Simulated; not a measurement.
# CsTl: competing structures

All numbers below come from DFT PBE, scalar-relativistic, plane waves, PAW. All cells share a 420 eV cutoff and Γ-centred k meshes spaced at most about 0.3 Å⁻¹ (about 0.25 or finer for metals, 2π included). No spin polarisation.

Formation energies are uncorrected and refer to the elements' standard structures at the same level.

Temperature and zero-point effects are left out. The comparison covers the computed candidates alone. These runs have no spin–orbit coupling, which can matter for Tl.

Invented guesses were relaxed alike, and ends that match in structure were merged. ΔE counts from the first row. Coordination counts all near atoms (those within 1.25 times the shortest distance at each site; a plus sign parts nearer from farther groups). The ends were matched against large subsets of the Crystallography Open Database and the Materials Project, so a missing match doesn't prove that a structure is unreported.

```
#                     reached from               type and space group  atoms  Å³/atom    coordination  ΔE (meV/atom)  gap on mesh (eV)  in databases
1                RbAu type (Pm-3m)  caesium chloride, Pm-3m (No. 221)      2     50.7  Cs 8+6, Tl 8+6              0              0.00      no match
2  nickel arsenide type (P6_3/mmc)                 P6_3/mmc (No. 194)      4     51.1    Cs 12, Tl 12             67              0.00      no match
3           wurtzite type (P6_3mc)                   P6_3mc (No. 186)      4     54.2    Cs 10, Tl 10            143              0.00      no match
```

The lowest: Space group Pm-3m (No. 221), cubic, a = 4.664 Å. Cs is surrounded by 8 Tl at 4.04 Å and 6 Cs at 4.66 Å; around Tl lie 8 Cs at 4.04 Å and 6 Tl at 4.66 Å. Its energy over the elements is +0.08 eV/atom. The separate elements lie lower, so it is unstable against them. An observed structure of this formula, if there is one, may be missing.

```cif
data_structure
_symmetry_space_group_name_H-M 'Pm-3m'
_symmetry_Int_Tables_number 221
_cell_length_a 4.6636
_cell_length_b 4.6636
_cell_length_c 4.6636
_cell_angle_alpha 90.000
_cell_angle_beta 90.000
_cell_angle_gamma 90.000
_cell_volume 101.43
loop_
_atom_site_label
_atom_site_type_symbol
_atom_site_symmetry_multiplicity
_atom_site_Wyckoff_symbol
_atom_site_fract_x
_atom_site_fract_y
_atom_site_fract_z
_atom_site_occupancy
Cs1 Cs 1 b 0.50000 0.50000 0.50000 1
Tl1 Tl 1 a 0.00000 0.00000 0.00000 1
```

The second: Space group P6_3/mmc (No. 194), hexagonal, a = 4.331 Å, c = 12.581 Å. Around Cs lie 6 Tl at 4.02 Å and 6 Cs at 4.33 Å; Tl has 6 Cs at 4.02 Å and 6 Tl at 4.33 Å. Counting all near atoms, the first has Cs 8+6, Tl 8+6 and the second has Cs 12, Tl 12. Shaken at random and relaxed again, row 1 came back. Cells without such a test can be saddle points. Some types were kept out of the candidates beforehand, so the set may lack a known form.
